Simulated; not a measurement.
## GdCl3 (ReO3-type structure)

Computed with an electronic-structure code (plane waves, PAW, 420 eV cutoff): PBE+U (U_eff = 6 eV on Gd 4f), scalar-relativistic, collinear spin, Γ-centred 4×4×4 mesh, 0.05 eV Gaussian smearing. The datasets are the program's generated set soft_2.

```yaml
crystal:
  lattice:
    - [5.36498, 0.00000, 0.00000]
    - [0.00000, 5.36498, 0.00000]
    - [0.00000, 0.00000, 5.36498]
  atoms:
    - { symbol: Gd, position: [0.00000, 0.00000, 0.00000] }
    - { symbol: Cl, position: [0.50000, 0.00000, 0.00000] }
    - { symbol: Cl, position: [0.00000, 0.00000, 0.50000] }
    - { symbol: Cl, position: [0.00000, 0.50000, 0.00000] }
```

The start was a prototype's sites filled with these elements. The Crystallography Open Database lists the compound in space group P63/m, so this is a trial structure. The ideal cubic cell shuts out tilts of the octahedra, which such structures often take.

Magnetic state: ferromagnetic, site spin moments Gd 6.96 μB.

The run above is the reference. The same cell was run again with other input settings; several of them aren't fit for production, so the rows show the settings' effect and aren't properties of the material.

```tsv
keys changed	outcome	ΔE (meV/atom)	P (GPa)	gap on the mesh (eV)	cell moment (μB)	largest force component (eV/Å)	SCF iterations	rough core-seconds	new warnings
none (reference)	converged	0.0	0.0	3.80	7.00	0.000	–	–	–
basis.ecutwfc: 420 → "40.4 Ry"	converged	-0.4	0.0	3.80	7.00	0.000	11	11	–
kpoints.mp_grid.grid: [4, 4, 4] → [1, 1, 1]; scf.mixing.preconditioner: "none"	converged	1582.1	10.4	3.16	7.00	0.000	9	2.4	–
accuracy: "medium"	converged	0.0	0.0	3.80	7.00	0.000	11	8	–
accuracy: "low"	converged	0.0	0.0	3.80	7.00	0.000	11	9	–
```

These changes also left energy (to 0.1 meV/atom), pressure, gap, moment and forces as in the reference: crystal.symmetry: {"detect": false}; scf.occupations.width: 0.05 → null; scf.occupations.method: "gaussian" → "tetrahedron" | scf.occupations.method: "gaussian" → "fermi_dirac".

ΔE is the energy with the smearing extrapolated to zero. It is left out where the change alters the Hamiltonian or the spin treatment. The varied runs start from atomic densities (corrected by the program's trained start where that serves), with the default search for lower states unless a row changes it, while the reference went on from a saved state, so a magnet may end in another state whatever the setting.

What happens with these changes: hamiltonian.hubbard: {"sites": [{"species": "Gd", "l": "f", "u_eff": 6.0}]} → {"sites": [{"species": "Gd", "l": "f", "u_eff": 8.0}], "double_counting": "fll"}; hamiltonian.xc: "pbe" → "hf"; basis.ecutwfc: 420 → "200 eV"?

outcome converged, P (GPa) 2.4, gap on the mesh (eV) 12.41, cell moment (μB) 7.00, largest force component (eV/Å) 0.000, SCF iterations 30, rough core-seconds 60, new warnings cutoff below recommended; stress exchange threshold loose; stress scf threshold loose.

2 further runs (cut off, refused for memory, with changed atoms or starts, or in doubt) are left out.

Of the reference: Scalar-relativistic only: spin–orbit splittings of the heavy atoms' levels are missing. The run wasn't fully tested for a lower electronic state. The program warned that the potential is rough where the density is thin (voids or gaps), so long spacings are poorly fixed. Site moments are of spin, integrated over atomic spheres. The moments were started parallel, and the real magnetic order may be another.

Hardware used for the timed runs behind this: 2 threads of Arm Neoverse V2. The hosts were shared with other jobs. The program was a development build.
